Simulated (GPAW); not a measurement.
# CsRe (Imm2) in GPAW: further runs

One crystal, CsRe, is run at these levels: PBE; tasks: single point.

Program: GPAW 26.7.0. These are calculated values, not measurements. Logs are shortened: lines on timing, memory, paths and dates and some standing lists are left out, and cuts for length are marked. The log counts tension as positive stress, the text compression.

## (1) The cell of the first run

Symmetry: Imm2, No. 44, orthorhombic system. Conventional cell: a = 4.791 Å, b = 4.888 Å, c = 6.845 Å, α = 90.00°, β = 90.00°, γ = 90.00°. Cs (site symmetry mm2) is surrounded by 4 Re at 2.94 to 2.98 Å. Around Re (site symmetry mm2) lie 4 Cs at 2.94 to 2.98 Å.

The cell was built by a generator and needn't be a form met in nature.

## (2) Single point, PBE (strain = 0.02)

Input file run.py:

```python
from ase import Atoms
from ase.dft.bandgap import bandgap
from ase.io import write
from ase.units import GPa
from gpaw import GPAW, PW

atoms = Atoms(['Cs', 'Re'],
              cell=[[0.0342230239, 3.42230239, 3.42230239],
                    [3.42230239, 0.0342230239, 3.42230239],
                    [3.4565254139, 3.4565254139, 0.0]],
              scaled_positions=[[0.25, 0.25, 0.25],
                                [0.5, 0.5, 0.5]],
              pbc=True)

calc = GPAW(mode=PW(600),
            xc='PBE',
            kpts={'size': (7, 7, 7), 'gamma': True},
            occupations={'name': 'fermi-dirac', 'width': 0.05},
            nbands=22,
            convergence={'density': 1e-05, 'energy': 1e-05},
            maxiter=150,
            txt='gpaw.txt')
atoms.calc = calc
energy = atoms.get_potential_energy()
forces = atoms.get_forces()
stress = atoms.get_stress()
calc.write('gs.gpw')
write('result.traj', atoms)
print(f'Energy: {energy:.6f} eV')
print('Forces (eV/A):')
print(forces.round(4))
print('Stress (GPa):', (stress / GPa).round(3))
print('Fermi level:', round(calc.get_fermi_level(), 4), 'eV')
print(f'Gap: {bandgap(calc)[0]:.4f} eV, direct: {bandgap(calc, direct=True)[0]:.4f} eV')
```

Potentials or basis: GPAW PAW data sets (gpaw-data 1.2.1), pw.

On the command line:

```
$ OMP_NUM_THREADS=1 python run.py
```

gpaw.txt:

```text
__  _  _
 | _ |_)|_||  |
 |__||  | ||/\| - 26.7.0

Input parameters:
  mode=PW(ecut=600.0),
  convergence={'density': 1e-05, 'energy': 1e-05},
  kpts=MonkhorstPack(size=(7, 7, 7), gamma=True),
  maxiter=150,
  nbands=22,
  occupations=Occupations(name='fermi-dirac', width=0.05),
  xc=XC(name='PBE')

Diagonalizing LCAO Hamiltonian
Converting LCAO to pw mode

             Re

       Cs

Atoms  # Å, Bohr magnetons
|   | symbol |        x |        y |        z |    initial magnetic moments |
|---|--------|----------|----------|----------|-----------------------------|
| 0 |     Cs | 1.728263 | 1.728263 | 1.711151 | ( 0.0000,  0.0000,  0.0000) |
| 1 |     Re | 3.456525 | 3.456525 | 3.422302 | ( 0.0000,  0.0000,  0.0000) |

Unit cell  # Å
| periodic |        x |        y |        z |  lengths |    angles |
|----------|----------|----------|----------|----------|-----------|
|      yes | 0.034223 | 3.422302 | 3.422302 | 4.839987 | 59.669486 |
|      yes | 3.422302 | 0.034223 | 3.422302 | 4.839987 | 59.669486 |
|      yes | 3.456525 | 3.456525 | 0.000000 | 4.888265 | 59.337869 |

Number of symmetries: 4
Symmetry operations  # r_c * U_cc + t_c -> r_c
|   | kind |            matrix            |
|---|------|------------------------------|
| 0 |  E   |  1, 0, 0,  0, 1, 0,  0, 0, 1 |
| 1 |  σ   |  1, 0,-1,  0, 1,-1,  0, 0,-1 |
| 2 |  σ   |  0, 1, 0,  1, 0, 0,  0, 0, 1 |
| 3 |  C2  |  0, 1,-1,  1, 0,-1,  0, 0,-1 |

BZ-sampling:
  Number of BZ points: 343
  Number of IBZ points: 64

  Monkhorst-Pack size: [7, 7, 7]
  Monkhorst-Pack shift: [0, 0, 0]

K-points  # in reciprocal-cell coordinates
|     |                                coordinates |     weight |
|-----|--------------------------------------------|------------|
|   0 | (  0.00000000,   0.00000000,   0.00000000) | 0.00291545 |
|   1 | (  0.14285714,  -0.14285714,   0.00000000) | 0.00583090 |
|   2 | (  0.14285714,   0.00000000,   0.00000000) | 0.01166181 |
|   3 | (  0.14285714,   0.00000000,   0.14285714) | 0.01166181 |
|   4 | (  0.14285714,   0.14285714,   0.00000000) | 0.00583090 |
|   5 | (  0.14285714,   0.14285714,   0.14285714) | 0.01166181 |
|   6 | (  0.14285714,   0.14285714,   0.28571429) | 0.00583090 |
|   7 | (  0.28571429,  -0.28571429,   0.00000000) | 0.00583090 |
|   8 | (  0.28571429,  -0.14285714,  -0.42857143) | 0.02332362 |
|   9 | (  0.28571429,  -0.14285714,   0.00000000) | 0.01166181 |
| ... |                                            |            |
|  63 | (  0.42857143,   0.42857143,   0.42857143) | 0.01166181 |

Plane wave coefficients: 2701
Cutoff: 600.0 eV

Spin-components: 1 (collinear spins)
Bands:           22
Projectors:      11
Spin-degeneracy: 2
Datatype:        complex128

Parallelization:
  kpt:    1
  domain: 1
  band:   1

Density:
  Valence electrons: 22.0
  Components: 1
  Grid points: [28 28 28]
  Charge: 0.0  # |e|

Potential:
  Grid points: [28 28 28]

species:
  Cs:
    name:    Caesium
    Z:       55.0
    valence: 9
    core:    46
    charge:  0.0  # [|e|]
    compensation charges:
      type: gauss
      rc: 0.33  # [Å]
      lmax: 2
    cutoffs:
      filter: 2.06  # [Å]
      core: 2.51  # [Å]
    projectors
    | kind |    occ | energy [eV] | rcut [Å] |
    |------|--------|-------------|----------|
    |   5s |  2.000 |     -26.706 |    1.164 |
    |   6s |  1.000 |      -2.085 |    1.164 |
    |   5p |  6.000 |     -13.523 |    1.058 |
    |    p |        |      13.688 |    1.058 |
    |    d |        |       0.000 |    1.058 |

    Using partial waves for Cs as LCAO basis

  Re:
    name:    Rhenium
    Z:       75.0
    valence: 13
    core:    62
    charge:  0.0  # [|e|]
    compensation charges:
      type: gauss
      rc: 0.42  # [Å]
      lmax: 2
    cutoffs:
      filter: 2.40  # [Å]
      core: 2.76  # [Å]
    projectors
    | kind |    occ | energy [eV] | rcut [Å] |
    |------|--------|-------------|----------|
    |   6s |  2.000 |      -5.924 |    1.376 |
    |   5p |  6.000 |     -47.045 |    1.376 |
    |   6p |  0.000 |      -1.325 |    1.376 |
    |   5d |  5.000 |      -5.383 |    1.307 |
    |    s |        |      21.287 |    1.376 |
    |    d |        |      21.828 |    1.307 |

    Using partial waves for Re as LCAO basis

Reference energy: -665487.632002  # eV

eigensolver:
  PPCG
  Converge bands: occupied
  niter=2

density mixing:
  MSR1-Mixer
  Pratt-step length: 0.05
  Maximum mixing coefficient: 0.75
  Old densities: 10
  SVD Regularization: 0.005
  Good broyden scale: 1.0
  Trust region scale: 1.0
  Backstep threshold: 4.0
  History deletion threshold: 6.0
  Fourier metric: weight=20.0, sigma=0.015

occupation numbers:
  Fermi-Dirac:
    width: 0.0500  # eV

poisson solver:
  ecut: 4800.0  # eV

xc functional:
  name: PBE with 2 nearest neighbor stencil

convergence criteria:
- Maximum integral of absolute [dens]ity change: 1e-05 electrons / valence electron
- Maximum [total energy] change in last 3 cyles: 1e-05 eV / valence electron
- Maximum integral of absolute [eigenst]ate change: 4e-08 eV^2 / valence electron
maximum number of iterations: 150

SCF iterations
|iter     | |      energy | eigst |  dens |
|---------|-|-------------|-------|-------|
|iter:   1| |   -4.848571 | +0.24 |       |
|iter:   2| |   -4.546095 | -1.62 | -1.08 |
|iter:   3| |   -4.017059 | -1.75 | -1.18 |
|iter:   4| |   -3.956879 | -2.72 | -1.53 |
|iter:   5| |   -3.948893 | -3.22 | -1.83 |
|iter:   6| |   -3.950573 | -3.64 | -2.23 |
|iter:   7| |   -3.950709 | -4.63 | -2.93 |
|iter:   8| |   -3.950743c| -5.35 | -3.27 |
|iter:   9| |   -3.950744c| -5.85 | -3.43 |
|iter:  10| |   -3.950745c| -6.95 | -4.56 |
|iter:  11| |   -3.950745c| -7.31 | -4.83 |
|iter:  12| |   -3.950745c| -7.61c| -5.64c|

Converged in 12 steps
Energy contributions relative to reference atoms: (reference = -665487.632002)

Energy contributions:
  Kinetic:          -6.371410
  Coulomb:          11.462320
  Zero:             -0.049668
  External:          0.000000
  Xc:               -8.959663
  Entropy:          -0.064649
  Spinorbit:         0.000000
  ----------------------------
  Free energy:      -3.983070
  Extrapolated:     -3.950745

dipole moment: (-5.559242, -5.559242, -5.596992)  # |e|*Ang

Fermi level: 4.673
Eigenvalues  # (at kpt = [0.000, 0.000, 0.000])
| band index |      eig [eV] | occ [0-2] |
|------------|---------------|-----------|
|          0 |       -36.489 |     2.000 |
|        ... |               |           |
|          2 |       -36.469 |     2.000 |
|          3 |       -17.177 |     2.000 |
|          4 |        -4.194 |     2.000 |
|          5 |        -4.183 |     2.000 |
|          6 |        -4.170 |     2.000 |
|          7 |         2.375 |     2.000 |
[... 8 lines left out ...]
|         16 |        11.460 |     0.000 |
|         17 |        12.388 |     0.000 |
|        ... |               |           |
|         21 |        14.049 |     0.000 |

No gap
No difference between direct/indirect transitions

Forces  # eV/Ang
|       x |       y |        z |
|---------|---------|----------|
| 0.00000 | 0.00000 |  0.02509 |  # Cs   0
| 0.00000 | 0.00000 | -0.02512 |  # Re   1

Stress tensor  # eV/Ang^3
|         x |         y |        z |
|-----------|-----------|----------|
|  0.006756 | -0.000291 | 0.000000 |
| -0.000291 |  0.006756 | 0.000000 |
|  0.000000 |  0.000000 | 0.006669 |

# Writing to gs.gpw (mode='')
```

Wall time 73 s (1 thread of Arm Neoverse V2, shared host); peak memory 0.25 GiB.

What came out:

* Free energy: -3.9831 eV
* Pressure: -1.1 GPa
* Largest force: 0.025 eV/Å
* Band gap on the k mesh: none (metal or under the smearing width)

Forces on the atoms (eV/Å):
```
Cs   0.000  0.000  0.025
Re   0.000  0.000 -0.025
```

Caveat: the density grid can change from cell to cell, which puts small steps into energies and stress. Spin-orbit coupling is left out, which matters for the levels of Cs, Re.

## (3) Single point, PBE (strain = 0.04)

run.py, as its differences from that of step 2:

```diff
@@ -1,4 +1,3 @@
-from ase import Atoms
 from ase.dft.bandgap import bandgap
-from ase.io import write
+from ase.io import read, write
 from ase.units import GPa
@@ -6,9 +5,3 @@
 
-atoms = Atoms(['Cs', 'Re'],
-              cell=[[0.0342230239, 3.42230239, 3.42230239],
-                    [3.42230239, 0.0342230239, 3.42230239],
-                    [3.4565254139, 3.4565254139, 0.0]],
-              scaled_positions=[[0.25, 0.25, 0.25],
-                                [0.5, 0.5, 0.5]],
-              pbc=True)
+atoms = read('CsRe.xyz')
```

Input file CsRe.xyz:

```xyz
2
Lattice="0.0684460478 3.4223023900 3.4223023900 3.4223023900 0.0684460478 3.4223023900 3.4907484378 3.4907484378 0.0000000000" Properties=species:S:1:pos:R:3 pbc="T T T"
Cs     1.7453742189      1.7453742189      1.7111511950
Re     3.4907484378      3.4907484378      3.4223023900
```

Potentials or basis: GPAW PAW data sets (gpaw-data 1.2.1), pw.

On the command line:

```
$ OMP_NUM_THREADS=1 python run.py
```

gpaw.txt:

```text
__  _  _
 | _ |_)|_||  |
 |__||  | ||/\| - 26.7.0

Input parameters:
  mode=PW(ecut=600.0),
  convergence={'density': 1e-05, 'energy': 1e-05},
  kpts=MonkhorstPack(size=(7, 7, 7), gamma=True),
  maxiter=150,
  nbands=22,
  occupations=Occupations(name='fermi-dirac', width=0.05),
  xc=XC(name='PBE')

Diagonalizing LCAO Hamiltonian
Converting LCAO to pw mode

             Re

       Cs

Atoms  # Å, Bohr magnetons
|   | symbol |        x |        y |        z |    initial magnetic moments |
|---|--------|----------|----------|----------|-----------------------------|
| 0 |     Cs | 1.745374 | 1.745374 | 1.711151 | ( 0.0000,  0.0000,  0.0000) |
| 1 |     Re | 3.490748 | 3.490748 | 3.422302 | ( 0.0000,  0.0000,  0.0000) |

Unit cell  # Å
| periodic |        x |        y |        z |  lengths |    angles |
|----------|----------|----------|----------|----------|-----------|
|      yes | 0.068446 | 3.422302 | 3.422302 | 4.840350 | 59.339567 |
|      yes | 3.422302 | 0.068446 | 3.422302 | 4.840350 | 59.339567 |
|      yes | 3.490748 | 3.490748 | 0.000000 | 4.936664 | 58.674723 |

Number of symmetries: 4
Symmetry operations  # r_c * U_cc + t_c -> r_c
|   | kind |            matrix            |
|---|------|------------------------------|
| 0 |  E   |  1, 0, 0,  0, 1, 0,  0, 0, 1 |
| 1 |  σ   |  1, 0,-1,  0, 1,-1,  0, 0,-1 |
| 2 |  σ   |  0, 1, 0,  1, 0, 0,  0, 0, 1 |
| 3 |  C2  |  0, 1,-1,  1, 0,-1,  0, 0,-1 |

BZ-sampling:
  Number of BZ points: 343
  Number of IBZ points: 64

  Monkhorst-Pack size: [7, 7, 7]
  Monkhorst-Pack shift: [0, 0, 0]

K-points  # in reciprocal-cell coordinates
|     |                                coordinates |     weight |
|-----|--------------------------------------------|------------|
|   0 | (  0.00000000,   0.00000000,   0.00000000) | 0.00291545 |
|   1 | (  0.14285714,  -0.14285714,   0.00000000) | 0.00583090 |
|   2 | (  0.14285714,   0.00000000,   0.00000000) | 0.01166181 |
|   3 | (  0.14285714,   0.00000000,   0.14285714) | 0.01166181 |
|   4 | (  0.14285714,   0.14285714,   0.00000000) | 0.00583090 |
|   5 | (  0.14285714,   0.14285714,   0.14285714) | 0.01166181 |
|   6 | (  0.14285714,   0.14285714,   0.28571429) | 0.00583090 |
|   7 | (  0.28571429,  -0.28571429,   0.00000000) | 0.00583090 |
|   8 | (  0.28571429,  -0.14285714,  -0.42857143) | 0.02332362 |
|   9 | (  0.28571429,  -0.14285714,   0.00000000) | 0.01166181 |
| ... |                                            |            |
|  63 | (  0.42857143,   0.42857143,   0.42857143) | 0.01166181 |

Plane wave coefficients: 2701
Cutoff: 600.0 eV

Spin-components: 1 (collinear spins)
Bands:           22
Projectors:      11
Spin-degeneracy: 2
Datatype:        complex128

Parallelization:
  kpt:    1
  domain: 1
  band:   1

Density:
  Valence electrons: 22.0
  Components: 1
  Grid points: [28 28 28]
  Charge: 0.0  # |e|

Potential:
  Grid points: [28 28 28]

species:
  Cs:
    name:    Caesium
    Z:       55.0
    valence: 9
    core:    46
    charge:  0.0  # [|e|]
    compensation charges:
      type: gauss
      rc: 0.33  # [Å]
      lmax: 2
    cutoffs:
      filter: 2.06  # [Å]
      core: 2.51  # [Å]
    projectors
    | kind |    occ | energy [eV] | rcut [Å] |
    |------|--------|-------------|----------|
    |   5s |  2.000 |     -26.706 |    1.164 |
    |   6s |  1.000 |      -2.085 |    1.164 |
    |   5p |  6.000 |     -13.523 |    1.058 |
    |    p |        |      13.688 |    1.058 |
    |    d |        |       0.000 |    1.058 |

    Using partial waves for Cs as LCAO basis

  Re:
    name:    Rhenium
    Z:       75.0
    valence: 13
    core:    62
    charge:  0.0  # [|e|]
    compensation charges:
      type: gauss
      rc: 0.42  # [Å]
      lmax: 2
    cutoffs:
      filter: 2.40  # [Å]
      core: 2.76  # [Å]
    projectors
    | kind |    occ | energy [eV] | rcut [Å] |
    |------|--------|-------------|----------|
    |   6s |  2.000 |      -5.924 |    1.376 |
    |   5p |  6.000 |     -47.045 |    1.376 |
    |   6p |  0.000 |      -1.325 |    1.376 |
    |   5d |  5.000 |      -5.383 |    1.307 |
    |    s |        |      21.287 |    1.376 |
    |    d |        |      21.828 |    1.307 |

    Using partial waves for Re as LCAO basis

Reference energy: -665487.632002  # eV

eigensolver:
  PPCG
  Converge bands: occupied
  niter=2

density mixing:
  MSR1-Mixer
  Pratt-step length: 0.05
  Maximum mixing coefficient: 0.75
  Old densities: 10
  SVD Regularization: 0.005
  Good broyden scale: 1.0
  Trust region scale: 1.0
  Backstep threshold: 4.0
  History deletion threshold: 6.0
  Fourier metric: weight=20.0, sigma=0.015

occupation numbers:
  Fermi-Dirac:
    width: 0.0500  # eV

poisson solver:
  ecut: 4800.0  # eV

xc functional:
  name: PBE with 2 nearest neighbor stencil

convergence criteria:
- Maximum integral of absolute [dens]ity change: 1e-05 electrons / valence electron
- Maximum [total energy] change in last 3 cyles: 1e-05 eV / valence electron
- Maximum integral of absolute [eigenst]ate change: 4e-08 eV^2 / valence electron
maximum number of iterations: 150

SCF iterations
|iter     | |      energy | eigst |  dens |
|---------|-|-------------|-------|-------|
|iter:   1| |   -4.855685 | +0.24 |       |
|iter:   2| |   -4.550332 | -1.62 | -1.07 |
|iter:   3| |   -4.018074 | -1.74 | -1.17 |
|iter:   4| |   -3.957814 | -2.72 | -1.53 |
|iter:   5| |   -3.949720 | -3.22 | -1.83 |
|iter:   6| |   -3.951446 | -3.65 | -2.23 |
|iter:   7| |   -3.951541 | -4.60 | -2.87 |
|iter:   8| |   -3.951583c| -5.31 | -3.10 |
|iter:   9| |   -3.951588c| -5.65 | -3.47 |
|iter:  10| |   -3.951590c| -7.06 | -4.49 |
|iter:  11| |   -3.951590c| -7.48c| -4.92 |
|iter:  12| |   -3.951590c| -7.66c| -5.41c|

Converged in 12 steps
Energy contributions relative to reference atoms: (reference = -665487.632002)

Energy contributions:
  Kinetic:          -6.424959
  Coulomb:          11.529984
  Zero:             -0.050244
  External:          0.000000
  Xc:               -8.974013
  Entropy:          -0.064717
  Spinorbit:         0.000000
  ----------------------------
  Free energy:      -3.983949
  Extrapolated:     -3.951590

dipole moment: (-5.619026, -5.619026, -5.694541)  # |e|*Ang

Fermi level: 4.678
Eigenvalues  # (at kpt = [0.000, 0.000, 0.000])
| band index |      eig [eV] | occ [0-2] |
|------------|---------------|-----------|
|          0 |       -36.496 |     2.000 |
|        ... |               |           |
|          2 |       -36.454 |     2.000 |
|          3 |       -17.179 |     2.000 |
|          4 |        -4.206 |     2.000 |
|          5 |        -4.187 |     2.000 |
|          6 |        -4.158 |     2.000 |
|          7 |         2.379 |     2.000 |
[... 8 lines left out ...]
|         16 |        11.464 |     0.000 |
|         17 |        12.390 |     0.000 |
|        ... |               |           |
|         21 |        14.127 |     0.000 |

No gap
No difference between direct/indirect transitions

Forces  # eV/Ang
|       x |       y |        z |
|---------|---------|----------|
| 0.00000 | 0.00000 |  0.04949 |  # Cs   0
| 0.00000 | 0.00000 | -0.04947 |  # Re   1

Stress tensor  # eV/Ang^3
|         x |         y |        z |
|-----------|-----------|----------|
|  0.007006 | -0.000617 | 0.000000 |
| -0.000617 |  0.007006 | 0.000000 |
|  0.000000 |  0.000000 | 0.006668 |

# Writing to gs.gpw (mode='')
```

Wall time 74 s (1 thread of Arm Neoverse V2, shared host); peak memory 0.25 GiB.

Results:

* Free energy: -3.9839 eV
* Pressure: -1.1 GPa
* Largest force: 0.049 eV/Å
* Band gap on the k mesh: none (metal or under the smearing width)

Forces on the atoms (eV/Å):
```
Cs   0.000  0.000  0.049
Re   0.000  0.000 -0.049
```

Levels at points of the mesh, in eV from the Fermi level:
```tsv
k point	band 8	band 9	band 10	band 11	band 12	band 13	band 14	band 15
(0.00, 0.00, 0.00)	-2.30	-0.63	-0.62	0.48	0.48	0.48	3.20	3.39
```

Caveat: the density grid can change from cell to cell, which puts small steps into energies and stress.
